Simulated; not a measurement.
# Forms of ScAlN₂: one energy to predict

All numbers below come from DFT PBE, scalar-relativistic, plane waves, PAW. Settings: cutoff 420 eV, Γ-centred meshes spaced at most about 0.3 Å⁻¹, and about 0.25 Å⁻¹ or finer for metals (2π included), Gaussian smearing. No spin polarisation.

All energies are static (0 K, no zero-point motion). Rows are sorted by volume; energies count from the lowest form computed. Coordination counts N atoms around Al and Sc (those within 1.25 times the shortest such distance or 1.15 times the sum of covalent radii, 1.27 where that leaves under three). The table shows 5 of 11 forms computed.

| row | form | source | atoms | coordination | V (Å³/atom) | gap on mesh (eV) | ΔE (meV/atom) |
| --- | --- | --- | --- | --- | --- | --- | --- |
| 1 | R-3m | invented | 4 | Sc 6, Al 6 | 10.0 | 0.80 | 0 |
| 2 | P4/mmm | invented | 4 | Sc 6, Al 6 | 10.2 | 0.75 | ? |
| 3 | P3m1 | invented | 4 | Sc 4, Al 4 | 12.5 | 3.16 | 51 |
| 4 | Pmmm | invented | 4 | Sc 4, Al 4 | 12.9 | 0 | 817 |
| 5 | P-6m2 | invented | 4 | Sc 6, Al 2 | 14.0 | 0.06 | 819 |

The cell of row 2:

```cif
data_structure
_symmetry_space_group_name_H-M 'P 1'
_symmetry_Int_Tables_number 1
_cell_length_a 3.0595
_cell_length_b 3.0595
_cell_length_c 4.3461
_cell_angle_alpha 90.000
_cell_angle_beta 90.000
_cell_angle_gamma 90.000
_cell_volume 40.68
loop_
_atom_site_label
_atom_site_type_symbol
_atom_site_fract_x
_atom_site_fract_y
_atom_site_fract_z
_atom_site_occupancy
Sc1 Sc 0.00000 0.00000 0.00000 1
Al1 Al 0.50000 0.50000 0.50000 1
N1 N 0.00000 0.00000 0.50000 1
N2 N 0.50000 0.50000 0.00000 1
```

Task: Estimate the missing energy, and say where the row ranks.

Result: 99 meV/atom, which puts it above row 3 and below row 4. Counting N atoms around Al and Sc, row 2 and the lowest form (row 1) both have Sc 6, Al 6.

An observed structure of this formula, if there is one, may be missing.

Kohn–Sham gaps at this level usually fall short of measured ones. Cells relaxed within their symmetry can be saddle points. Some structure types and database cells were kept out of the candidates from the start, so a known form may be missing.

The 99 meV/atom separating the two six-coordinate forms is a matter of cation order, not coordination number. Row 2 is a nearly cubic rocksalt arrangement in which every atom sits on a fixed site, so Al and Sc must have identical sets of distances to N. Since Al³⁺ is much smaller than Sc³⁺, the Al–N bonds are stretched and the Sc–N bonds compressed. In the R-3m form, layered order probably lets the N planes shift towards Al, relieving much of this strain at the same coordination.

That penalty is large enough to put the four-coordinate P3m1 form, at 51 meV/atom, between the two rocksalt-like orderings. Four-coordination is not sufficient in itself, though: Pmmm shares it but lies at 817 meV/atom, which suggests an unfavourable, non-tetrahedral bond geometry. The much smaller volume of R-3m means that pressure should favour it further over P3m1. These small ordered cells do not settle the preference between rocksalt and wurtzite in a disordered alloy, where local relaxation and configurational entropy also enter.
